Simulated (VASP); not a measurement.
The system is TiO.

```
Ti O
1.0
     3.00943    0.00000    0.00000
    -1.50472    2.60625    0.00000
     0.00000    0.00000    2.93706
Ti O
1 1
Direct
  0.00000 0.00000 0.00000
  0.66667 0.33333 0.50000
```

The cell comes from a database or a generator and needn't be the stable form of this composition.

Base run:

```yaml
Program: VASP 6.6.1
Functional: PBEsol
Potentials_or_basis: VASP PAW PBE potentials, release 64 (Ti_sv, O)
Cutoff: 520 eV
k_mesh: 7 × 7 × 6
Occupations: gaussian, width 0.05 eV
Spin: collinear spin, ferromagnetic start
Starting_moments: "[1.0, 0.0] μB"
Fixed_moment: 2 μB
```

Its results: pressure -15.2 GPa; site moments Ti +1.57; O -0.01 μB.

The run is repeated on the same cell with these changes: fixed moment from 2 μB to 4 μB; hubbard terms from none to Ti d U = 4 eV. What comes out?

Pressure 42.6 GPa; site moments Ti +2.25; O +0.90 μB.

Caveats: the PAW data sets were made with another functional, which shifts forces and pressure a little; the total moment is fixed, so each spin has its own Fermi level; the moment is held away from its start (some runs); the pressure on the cell as given is tens of GPa (some runs).

Wall times with 2 atoms in the input: PBEsol single point, 9 s; PBEsol+U single point, 11 s. They ran on one MPI rank of Intel Xeon 6975P-C (Granite Rapids). Launch command: `mpirun -np 1 vasp_std > vasp.out`. Each time covers all that its run computed. The hosts were shared with other jobs.
